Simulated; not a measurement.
CaO (zincblende) at its r2SCAN geometry: many-body runs on a coarse mesh, with settings drawn wide and some wrong on purpose. No gap below is converged. (Calculated; spin-unpolarised; the phase may be known or hypothetical.)

The first input:
```yaml
crystal:
  lattice:
    - [0.0, 2.6067317416, 2.6067317416]
    - [2.6067317416, 0.0, 2.6067317416]
    - [2.6067317416, 2.6067317416, 0.0]
  atoms:
    - { symbol: Ca, position: [0.0, 0.0, 0.0] }
    - { symbol: O, position: [0.25, 0.25, 0.25] }
kpoints:
  mp_grid: { grid: [4, 4, 4] }
hamiltonian:
  xc: hse06
scf:
  occupations: { method: fixed }
gw:
  n_empty_bands: 2
  ecut_chi: 80
  qp_bands: [v1, c1]
  qp_kpoints: band_edges
  screening: { model: contour_deformation }
```

Question: How does it end?

Answer: It runs. The HSE06 gap over the mesh, 4.73 eV, becomes 6.95 eV, with 10 bands summed and 59 plane waves in the screening.
```
--- G₀W₀: contour deformation, 5 samples at zero and on the imaginary axis and 2 off it, 64 q-points, 2 empty bands' worth ---
    ik  band        ε_KS         Σx   Σc(E_QP)       V_xc       Z   E_QP_lin       E_QP  E_QP is
     0     8      2.9900   -24.1241     3.8991   -19.8841  0.7501     2.6464     2.6490  root
     0     9      8.3373    -4.7754    -1.7019    -8.2927  0.8771    10.1900    10.1527  root
     1     8      3.1332   -24.3238     3.8940   -20.0805  0.7523     2.7812     2.7839  root
     1     9     10.0669    -6.2841    -1.6651    -9.9767  0.8620    12.1504    12.0944  root
     2     8      3.2569   -24.4476     3.8808   -20.2107  0.7545     2.8979     2.9007  root
     2     9     11.4622    -6.8914    -2.0060   -11.4857  0.8485    14.1829    14.0505  root ?
     3     8      3.2762   -24.5344     3.8804   -20.2850  0.7548     2.9043     2.9072  root
     3     9     10.5175    -6.3064    -1.7103   -10.0571  0.8569    12.6199    12.5579  root
     4     8      3.4310   -24.7645     3.8768   -20.5094  0.7568     3.0497     3.0527  root
     4     9     10.6328    -5.4272    -1.9185    -9.8554  0.8668    13.2439    13.1425  root ?
     5     8      3.2957   -24.5850     3.8928   -20.3330  0.7545     2.9337     2.9365  root
     5     9     10.8680    -6.4524    -1.8594   -10.6908  0.8560    13.3406    13.2470  root
     6     8      3.6078   -25.0878     3.8730   -20.8131  0.7591     3.2028     3.2062  root
     6     9     10.1310    -4.4728    -1.9445    -8.7809  0.8731    12.5782    12.4947  root
```
The points are ik 0 = (0, 0, 0) (Γ), ik 1 = (0, 0, 1/4), ik 2 = (0, 0, -1/2), ik 3 = (0, 1/4, 1/4), ik 4 = (0, 1/4, -1/2), ik 5 = (0, 1/4, -1/4), ik 6 = (0, -1/2, -1/2), ik 7 = (1/4, -1/2, -1/4); band 8 is the last filled one.

Question: And with these blocks in place of the first input's?
```yaml
hamiltonian:
  xc: lda
gw:
  n_empty_bands: 60
  ecut_chi: 80
  qp_bands: [v1, c1]
  qp_kpoints: band_edges
  screening: { model: godby_needs }
  plasmon_pole_fit_frequency: 5
```

Answer: It runs. The LDA gap over the mesh, 3.14 eV, becomes 4.55 eV, with 68 bands summed and 59 plane waves in the screening.
```
--- G₀W₀: ω_p = 5.0000 eV, 64 q-points, 60 empty bands' worth ---
    ik  band        ε_KS         Σx   Σc(E_QP)       V_xc       Z   E_QP_lin       E_QP  E_QP is
     0     8      3.6185   -23.8757     4.6459   -18.7651  0.7128     3.1543     3.1538  root
     0     9      7.3940    -5.2140    -3.3734    -9.5094  0.8078     8.3245     8.3160  root
     1     8      3.7627   -24.0968     4.6599   -18.9720  0.7149     3.2942     3.2979  root
     1     9      9.0796    -7.1410    -3.3442   -11.6088  0.7887    10.2172    10.2032  root
     2     8      3.8826   -24.2085     4.6488   -19.0936  0.7164     3.4128     3.4164  root
     2     9     10.2393    -7.6560    -4.1329   -13.4693  0.7731    11.9585    11.9197  root
     3     8      3.9103   -24.3417     4.6690   -19.1967  0.7165     3.4307     3.4344  root
     3     9      9.5003    -7.0876    -3.4619   -11.7199  0.7844    10.6865    10.6706  root
     4     8      4.0664   -24.5983     4.6849   -19.4352  0.7176     3.5844     3.5882  root
     4     9      9.4713    -6.0390    -4.0718   -11.6794  0.7906    11.0716    11.0398  root
     5     8      3.9288   -24.3998     4.6837   -19.2475  0.7161     3.4566     3.4601  root
     5     9      9.7429    -7.2743    -3.8058   -12.5773  0.7813    11.2683    11.2401  root
     6     8      4.2529   -24.9945     4.7231   -19.7813  0.7187     3.7590     3.7629  root
     6     9      9.0016    -4.9525    -4.0810   -10.4872  0.7994    10.4817    10.4552  root
```
The points are ik 0 = (0, 0, 0) (Γ), ik 1 = (0, 0, 1/4), ik 2 = (0, 0, -1/2), ik 3 = (0, 1/4, 1/4), ik 4 = (0, 1/4, -1/2), ik 5 = (0, 1/4, -1/4), ik 6 = (0, -1/2, -1/2), ik 7 = (1/4, -1/2, -1/4); band 8 is the last filled one.

Question: And with these blocks in place of the first input's?
```yaml
gw:
  n_empty_bands: 150
  ecut_chi: 100
  qp_bands: [v1, c1]
  qp_kpoints: band_edges
  screening: { model: contour_deformation }
```

Answer: It runs. The HSE06 gap over the mesh, 4.73 eV, becomes 5.41 eV, with 158 bands summed and 65 plane waves in the screening.
```
--- G₀W₀: contour deformation, 6 samples at zero and on the imaginary axis and 2 off it, 64 q-points, 150 empty bands' worth ---
    ik  band        ε_KS         Σx   Σc(E_QP)       V_xc       Z   E_QP_lin       E_QP  E_QP is
     0     8      2.9900   -24.1241     3.8380   -19.8841  0.7745     2.5858     2.5880  root
     0     9      8.3373    -4.7754    -3.2381    -8.2927  0.8620     8.6171     8.6165  root
     1     8      3.1332   -24.3238     3.8433   -20.0805  0.7756     2.7311     2.7332  root
     1     9     10.0669    -6.2841    -3.2192    -9.9767  0.8470    10.5421    10.5403  root
     2     8      3.2569   -24.4476     3.8369   -20.2107  0.7767     2.8547     2.8568  root
     2     9     11.4622    -6.8914    -3.7269   -11.4857  0.8301    12.3379    12.3296  root
     3     8      3.2762   -24.5344     3.8459   -20.2850  0.7770     2.8706     2.8727  root
     3     9     10.5175    -6.3064    -3.2634   -10.0571  0.8428    11.0069    11.0048  root
     4     8      3.4310   -24.7645     3.8550   -20.5094  0.7780     3.0289     3.0309  root
     4     9     10.6328    -5.4272    -3.6946    -9.8554  0.8453    11.3716    11.3664  root
     5     8      3.2957   -24.5850     3.8564   -20.3330  0.7766     2.8980     2.9000  root
     5     9     10.8680    -6.4524    -3.5105   -10.6908  0.8388    11.6010    11.5959  root
     6     8      3.6078   -25.0878     3.8750   -20.8131  0.7791     3.2062     3.2081  root
     6     9     10.1310    -4.4728    -3.6955    -8.7809  0.8528    10.7470    10.7436  root
```
The points are ik 0 = (0, 0, 0) (Γ), ik 1 = (0, 0, 1/4), ik 2 = (0, 0, -1/2), ik 3 = (0, 1/4, 1/4), ik 4 = (0, 1/4, -1/2), ik 5 = (0, 1/4, -1/4), ik 6 = (0, -1/2, -1/2), ik 7 = (1/4, -1/2, -1/4); band 8 is the last filled one.

Question: And with these blocks in place of the first input's?
```yaml
hamiltonian:
  xc: lda
gw:
  n_empty_bands: 15
  ecut_chi: 60
  qp_bands: [v1, c1]
  qp_kpoints: band_edges
  screening: { model: contour_deformation }
```

Answer: It runs. The LDA gap over the mesh, 3.14 eV, becomes 4.57 eV, with 23 bands summed and 27 plane waves in the screening.
```
--- G₀W₀: contour deformation, 5 samples at zero and on the imaginary axis and 2 off it, 64 q-points, 15 empty bands' worth ---
    ik  band        ε_KS         Σx   Σc(E_QP)       V_xc       Z   E_QP_lin       E_QP  E_QP is
     0     8      3.6185   -23.8757     4.8317   -18.7651  0.7285     3.3380     3.3396  root
     0     9      7.3940    -5.2140    -3.1842    -9.5094  0.8299     8.5199     8.5052  root
     1     8      3.7627   -24.0968     4.8413   -18.9720  0.7302     3.4776     3.4792  root
     1     9      9.0796    -7.1410    -3.1008   -11.6088  0.8085    10.4746    10.4466  root
     2     8      3.8826   -24.2085     4.8292   -19.0936  0.7320     3.5953     3.5969  root
     2     9     10.2393    -7.6560    -3.8133   -13.4693  0.7864    12.3328    12.2393  root
     3     8      3.9103   -24.3417     4.8479   -19.1967  0.7323     3.6115     3.6133  root
     3     9      9.5003    -7.0876    -3.2050   -11.7199  0.8026    10.9614    10.9275  root
     4     8      4.0664   -24.5983     4.8622   -19.4352  0.7339     3.7637     3.7655  root
     4     9      9.4713    -6.0390    -3.7386   -11.6794  0.8065    11.4406    11.3731  root
     5     8      3.9288   -24.3998     4.8634   -19.2475  0.7319     3.6381     3.6398  root
     5     9      9.7429    -7.2743    -3.4988   -12.5773  0.7975    11.6090    11.5472  root
     6     8      4.2529   -24.9945     4.8975   -19.7813  0.7357     3.9354     3.9372  root
     6     9      9.0016    -4.9525    -3.7614   -10.4872  0.8162    10.8289    10.7749  root
```
The points are ik 0 = (0, 0, 0) (Γ), ik 1 = (0, 0, 1/4), ik 2 = (0, 0, -1/2), ik 3 = (0, 1/4, 1/4), ik 4 = (0, 1/4, -1/2), ik 5 = (0, 1/4, -1/4), ik 6 = (0, -1/2, -1/2), ik 7 = (1/4, -1/2, -1/4); band 8 is the last filled one.

Cost: 4 timed runs behind this (inputs of 2 atoms) took 1.2 to 22 s of wall time each, on 4 threads of Arm Neoverse V1. Launch command: `dft run input.yaml --threads 4 --pin off --max-ram 3686MiB --backend cpu --events-out ev --progress --plain --runs-dir out`. The hosts were shared with other jobs. The program was a development build.
